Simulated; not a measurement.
Input of a run:

The input input.yaml:

```yaml
crystal:
  lattice:
    - [3.40340081, 0.0, 0.0]
    - [0.0, 3.40340081, 0.0]
    - [0.0, 0.0, 6.80680162]
  atoms:
    - { symbol: Ti, position: [0.0, 0.0, 0.0], spin: 1.0 }
    - { symbol: Ti, position: [0.0, 0.0, 0.5], spin: -1.0 }
    - { symbol: Se, position: [0.5, 0.5, 0.25] }
    - { symbol: Se, position: [0.5, 0.5, 0.75] }
hamiltonian:
  xc: pbe
  pseudopotentials: { kind: paw }
  hubbard: { sites: [{ species: Ti, l: d, u_eff: 3.0 }] }
magnetization:
  spin_polarized: true
kpoints:
  mp_grid: { grid: [6, 6, 3] }
scf:
  occupations: { method: gaussian, width: 0.05 }
output:
  forces: true
  stress: true
  eigenvalues: true
  write_density: true
  write_potential: true
  elf: true
  volumetric_format: npy
```

Potentials or basis: built-in PAW.

Launch:

```console
$ dft run input.yaml --threads 2 --pin off --max-ram 5632MiB --backend cpu --events-out ev --progress --plain --runs-dir out
```

**Question.** What does it give for the pressure?

**Answer.** 0.7 GPa.

**Question.** Predict the absolute moment.

**Answer.** 3.89 μB per cell.

**Question.** Predict the site moments.

**Answer.** Ti +1.65, -1.65; Se -0.00, +0.00 μB.

**Question.** Predict the net moment.

**Answer.** 0.00 μB per cell.

Stress tensor (GPa, compression positive):
```
0.94 0.00 0.00
0.00 0.94 0.00
0.00 0.00 0.36
```

Caveat: the magnetic or orbital state may not be the lowest; odd divisions of the mesh miss points on the zone boundary, where band edges often lie, so the gap on the mesh can be too wide. The state reached can hang on the start; a lower one may exist.

The PBE+U single point behind this (4 atoms in its input) took 3.5 s of wall time on 2 threads of Arm Neoverse V2, with a peak memory of 0.46 GiB. The host was shared, so the time is rough. The program was a development build.
